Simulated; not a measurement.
## Polymorphs of In3TeMo3

Method: DFT PBE, scalar-relativistic, plane waves, PAW. All cells share a 420 eV cutoff and Γ-centred k meshes spaced at most about 0.3 Å⁻¹ (about 0.25 or finer for metals, 2π included). No spin polarisation.

The zero of energy is the elements' standard structures at the same level; no fitted shifts are applied.

All energies are static (0 K, no zero-point motion). Larger cells and other orderings weren't all tried, so the list isn't exhaustive. Spin–orbit coupling, which can matter for Te, is left out. The reference form of Te is held partly by dispersion forces, which this level lacks.

Invented guesses were relaxed alike, and ends that match in structure were merged. ΔE counts from the first row. Coordination counts In or Mo atoms around Te (for each partner element, those within 1.25 times its shortest distance or 1.15 times the sum of covalent radii, where it is the nearest in units of that sum or under 1.3; a plus sign parts groups by distance over the sum of covalent radii). The ends were matched against large subsets of the Crystallography Open Database and the Materials Project, so a missing match doesn't prove that a structure is unreported.

```json
{"#": "1", "reached from": "a cell proposed by chemical analogy", "type and space group": "P6_3/m (No. 176)", "atoms": "14", "Å³/atom": "23.3", "coordination": "Te 3+6", "ΔE (meV/atom)": "0", "gap on mesh (eV)": "0.00", "in databases": "no match"}
{"#": "2", "reached from": "Tl3AsSe3 type (R3m)", "type and space group": "R3m (No. 160)", "atoms": "7", "Å³/atom": "20.0", "coordination": "Te 9+3", "ΔE (meV/atom)": "85", "gap on mesh (eV)": "0.00", "in databases": "no match"}
{"#": "3", "reached from": "random cell", "type and space group": "R-3m (No. 166)", "atoms": "7", "Å³/atom": "21.1", "coordination": "Te 8", "ΔE (meV/atom)": "121", "gap on mesh (eV)": "0.00", "in databases": "no match"}
```

The lowest: Space group P6_3/m (No. 176), hexagonal, a = 9.153 Å, c = 4.506 Å. In is surrounded by 1 Te at 3.03 Å, 4 Mo at 3.04–3.14 Å, 2 In at 3.08 Å and 2 Te at 3.47 Å; around Te lie 3 In at 3.03 Å and 6 In at 3.47 Å; Mo is surrounded by 6 Mo at 2.59–2.71 Å and 4 In at 3.04–3.14 Å. Its energy over the elements is +0.36 eV/atom. The separate elements lie lower, so it is unstable against them. An observed structure of this formula, if there is one, may be missing.

```cif
data_structure
_symmetry_space_group_name_H-M 'P6_3/m'
_symmetry_Int_Tables_number 176
_cell_length_a 9.1526
_cell_length_b 9.1526
_cell_length_c 4.5060
_cell_angle_alpha 90.000
_cell_angle_beta 90.000
_cell_angle_gamma 120.000
_cell_volume 326.89
loop_
_atom_site_label
_atom_site_type_symbol
_atom_site_symmetry_multiplicity
_atom_site_Wyckoff_symbol
_atom_site_fract_x
_atom_site_fract_y
_atom_site_fract_z
_atom_site_occupancy
In1 In 6 h 0.37418 0.97389 0.25000 1
Te1 Te 2 d 0.33333 0.66667 0.75000 1
Mo1 Mo 6 h 0.83875 0.00457 0.25000 1
```

The second: Space group R3m (No. 160), trigonal, a = 8.298 Å, c = 7.034 Å. Around In lie 5 Mo at 2.78–2.92 Å, 1 Te at 3.05 Å, 2 In at 3.16 Å, 4 In at 3.50 Å and 1 Te at 3.54 Å; Te is surrounded by 6 Mo at 2.78–2.85 Å, 3 In at 3.05 Å and 3 In at 3.54 Å; Mo has 2 Te at 2.78–2.85 Å, 5 In at 2.78–2.92 Å and 6 Mo at 3.41–3.43 Å. Counting In or Mo atoms around Te, the first has Te 3+6 and the second has Te 9+3. Cells relaxed within their symmetry can be saddle points. Some structure types and database cells were kept out of the candidates from the start, so a known form may be missing.
